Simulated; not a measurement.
GeS₂ under strain — 73Ge NMR of the central transition

Cell: a structure deposited in the COD, relaxed with PBE at fixed cell and then changed (z stretched by 3 %, ions relaxed).

```xyz
18
Lattice="0.0000 11.1700 3.5329 5.8300 0.0000 3.5329 5.8300 11.1700 0.0000" Properties=species:S:1:pos:R:3 pbc="T T T"
Ge    0.0000    0.0000    0.0241
Ge    2.9150    5.5850    1.7906
Ge    7.2874    3.0974    3.4523
Ge    4.3726   19.2426    3.4523
Ge    7.2876    8.6824    5.2187
Ge    4.3724   13.6576    5.2187
S     6.3704   12.8520    1.4048
S     5.2896    9.4880    1.4048
S     2.3746    7.2670    3.1712
S     3.4554    3.9030    3.1712
S     7.7192   10.7453    5.9491
S     3.9408   11.5947    5.9491
S     6.8558    5.1603    4.1826
S     4.8042   17.1797    4.1826
S     6.5485   14.0417    4.8821
S     5.1115    8.2983    4.8821
S     8.0265    8.4567    3.1156
S     3.6335   13.8833    3.1156
```

Sites (sets of like atoms) are named by element and the number of their first atom in this list.

Computed with an electronic-structure code: DFT, PBE, plane waves and PAW, scalar-relativistic, 420 eV cutoff, Γ-centred 6×6×6 k-points, Fermi–Dirac smearing 0.02 eV.

73Ge has I = 9/2 and Q = -196.0 mb (Pyykkö 2018); at 23.5 T its Larmor frequency is ν₀ = 35.0 MHz. Only the quadrupole interaction is simulated: positions count from each site's isotropic chemical shift, and shift anisotropy, dipolar and J coupling are left out.

(1) Simulate the second-order pattern (static powder, Gaussian broadening 0.4 kHz) of site Ge3 (4 S at 2.23–2.25 Å).

Results:

(1) The calculation gives C_Q = 6.76 MHz and η = 0.42, so ν_Q = 0.282 MHz and the centre of gravity lies at -54.9 ppm (-1.92 kHz).

```csv
offset (kHz),height
-9.35,0
-8.71,16
-8.08,44
-7.45,47
-6.82,50
-6.19,54
-5.56,58
-4.93,65
-4.30,75
-3.67,100
-3.04,90
-2.41,74
-1.78,69
-1.15,66
-0.51,66
0.12,63
0.75,55
1.38,63
2.01,87
2.64,92
3.27,51
3.90,43
4.53,14
5.16,0
```

The database positions were far from equilibrium, so the relaxed structure may not be the compound's real one.

Timing: the run behind this (18 atoms in its input) took 2.3 min of wall time on 4 threads of Intel Xeon Platinum 8488C (Sapphire Rapids), with a peak memory of 2.7 GiB. The command was `dft run input.yaml --threads 4 --pin off --max-ram 8192MiB --backend cpu --events-out ev --progress --plain --runs-dir out`. The host was shared, and the program was a development build.
